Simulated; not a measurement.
An input:

```yaml
crystal:
  lattice:
    - [-2.3761522285, 2.3772874729, 1.3118488963]
    - [2.3772874729, -2.3761522285, 1.3118488963]
    - [2.3767454253, 2.3767454253, -1.3097696942]
  atoms:
    - { symbol: Si, position: [1.45753e-05, 0.9999854247, 0.0] }
    - { symbol: Si, position: [0.7499854247, 0.2500145753, 0.5] }
hamiltonian:
  xc: lda
  pseudopotentials:
    kind: paw
    paw:
      Si: "pseudopotentials/Si.paw"
basis:
  ecutwfc: 420
  fft_grid_basis: typed
kpoints:
  mp_grid: { grid: [22, 22, 15], shift: [0, 0, 0] }
magnetization:
  spin_polarized: false
scf:
  occupations: { method: fermi_dirac, width: 0.1 }
```

Terminal output

```
Warning: the record states the generating functional pbe (its physics header spells it `PBE`), which answers neither for hamiltonian.xc's functional nor for the lda family's — results may be inconsistent (PPs are generated against a specific XC)
Engine: dft, x86_64-unknown-linux-gnu
Pseudopotentials: kind: paw
Pseudopotential: Si, paw, valence charge 4, recommended cutoff 420 eV (normal) 
Functional definition: SPW92
  exchange = slater_x
  correlation = pw_c
Crystal: 2 atoms, lattice volume = 29.649 Å³
Basis set: ecut = 420 eV, 567 PW (Γ)
Bands: 8, of which v1, the nominal top of the filled ones, is band 4 counted from 1 (3 counted from 0)
Symmetry: 4 space group operations
Space group: C2/c (ITA 15), of the structure as read, at distance tolerance 3.1e-5 Å
k-points: 1904 of 7260
Non-local potential: Si, projectors of the file, l = 0: 2, l = 1: 2, l = 2: 2
PAW form: soft (Blöchl's): semilocal exchange-correlation on the pseudo side does not see the compensation charge
PAW frozen core: Si, regenerated for the run's functional, and the local potential with it (the file was generated under x = pbe(κ = 0.804, μ = 0.2195149727645171), c = pbe(β = 0.06672455060314922))
PAW one-centre angular grid: Si, 110 points (default); XC on 64 Gauss nodes
Initial density: superposition of atomic densities (neutral atoms: chi_scale 0, normalization atom), corrected by the library's trained network
Initial wavefunctions: pseudopotential atomic-orbital guess
Functional: x = slater, c = lda
SCF iter   1: F=—  HF=-1216.894129 eV  |F-HF|=—  |Δ(HF+E_count)|=         —  Δρ=4.86e-3  dr2=5.63e-3  ethr=1.77e-3  ⟨swp⟩=5.1  Hψ=123733  notcnv=0
SCF iter   2: F=—  HF=-1216.892426 eV  |F-HF|=—  |Δ(HF+E_count)|=   1.70e-3  Δρ=2.85e-3  dr2=2.02e-3  ethr=7.04e-5  ⟨swp⟩=1.0  Hψ=30484  notcnv=0
SCF iter   3: F=—  HF=-1216.891559 eV  |F-HF|=—  |Δ(HF+E_count)|=   8.67e-4  Δρ=1.35e-4  dr2=5.27e-6  ethr=2.53e-5  ⟨swp⟩=2.0  Hψ=22942  notcnv=0
SCF iter   4: F=—  HF=-1216.891556 eV  |F-HF|=—  |Δ(HF+E_count)|=   2.93e-6  Δρ=3.28e-5  dr2=3.43e-7  ethr=6.59e-8  ⟨swp⟩=2.4  Hψ=22359  notcnv=0
iter 5 did not close the SCF: its close was put off for the readings that it lacked (scf_convergence_deferred on its scf_iter line)
SCF iter   5: F=-1216.891556 eV  HF=-1216.891556 eV  |F-HF|=6.01e-9  |Δ(HF+E_count)|=   1.47e-7  Δρ=5.62e-6  dr2=1.02e-8  ethr=4.29e-9  ⟨swp⟩=2.0  Hψ=21735  notcnv=0
SCF iter   6: F=-1216.891556 eV  HF=-1216.891556 eV  |F-HF|=2.07e-10  |Δ(HF+E_count)|=   4.38e-9  Δρ=6.85e-7  dr2=2.78e-10  ethr=1.28e-10  ⟨swp⟩=1.0  Hψ=46264  notcnv=0
SCF 1 converged in 6 iterations: F = -1216.891556 eV  dr2 = 2.78e-10
SCF converged after 6 iterations
Free energy (F): -1216.891556 eV
Harris-Foulkes:  -1216.891556 eV  (|F-HF|=2.07e-10)
Internal energy: -1216.867846 eV  (E = F + TS)
E sigma→0 (E₀):  -1216.879701 eV
Entropy (-TS):   -0.023710 eV (-11.855 meV/atom)
Fermi energy:    9.843132 eV
--- Per-component energies (eV) ---
  E_band       = 34.663219
  E_kinetic    = 83.425488
  E_local      = -4.983932  (includes V_loc(G=0)·N_el)
  E_nonlocal   = 53.413563
  E_hartree    = 2.356268
  E_xc         = -111.533827
  E_vxc        = -96.724344  (∫ρ·V_xc dr)
  E_paw        = -971.654238  (= ΣΔE_a)
  E_vpaw       = -5.180104  (= ΣTr[D̂ρ^β])
  E_aug_tail   = 0.000012  (compensation charges beyond the density's cutoff)
  E_ewald      = -268.059842
  E_core_change = 0.168661  (= ΣΔE_core)
  E_smearing   = -0.023710  (= −TS)
  E_closure    = 0.000000  (closes the sum)
  Σ components = -1216.891556   (vs F -1216.891556, Δ=0.00e0)
```

Launched by

```sh
dft run input.yaml --threads 2 --pin off --max-ram 5120MiB --backend cpu --events-out ev --progress --plain --runs-dir out
```

On 2 threads of Intel(R) Xeon(R) 6975P-C (Granite Rapids) (shared host) this took about 6.8 s of wall time and 13 s of CPU time.
